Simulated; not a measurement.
Level of theory: DFT PBE, scalar-relativistic, plane waves, PAW. All cells share a 420 eV cutoff and Γ-centred k meshes spaced at most about 0.3 Å⁻¹ (about 0.25 or finer for metals, 2π included). No spin polarisation.

These are static total energies at zero pressure.

Question: Order these relaxed structures of Y2Si3O by energy, lowest first, with the energy over the lowest of them.
A.

```
Y Si O
1.0
     4.98060    0.00000    0.00000
    -2.49030    4.31333    0.00000
     0.00000    0.00000    5.26244
Y Si O
2 3 1
Direct
  0.33333 0.66667 0.00000
  0.66667 0.33333 0.00000
  0.50000 0.00000 0.50000
  0.00000 0.50000 0.50000
  0.50000 0.50000 0.50000
  0.00000 0.00000 0.00000
```

B.

```
Y Si O
1.0
     3.96294    0.00000    0.00000
    -1.98147    3.43201    0.00000
     0.00000    0.00000    7.85735
Y Si O
2 3 1
Direct
  0.33333 0.66667 0.24712
  0.33333 0.66667 0.75288
  0.66667 0.33333 0.50000
  0.00000 0.00000 0.00000
  0.00000 0.00000 0.50000
  0.66667 0.33333 0.00000
```

Answer: B (0 meV/atom), A (445 meV/atom). Forms: B P-6m2; A P6/mmm. Counting Si or Y atoms around O (for each partner element, those within 1.25 times its shortest distance or 1.15 times the sum of covalent radii, where it is the nearest in units of that sum or under 1.3): B has O 9; A has O 6. B and A both hold Si–Si nets. Both come from invented guesses. The lowest form computed isn't among them: it has space group C2/m (No. 12), 19.8 Å³/atom and lies 0.45 eV/atom below the best shown.

Cells relaxed within their symmetry can be saddle points. Some structure types and database cells were kept out of the candidates from the start, so a known form may be missing.
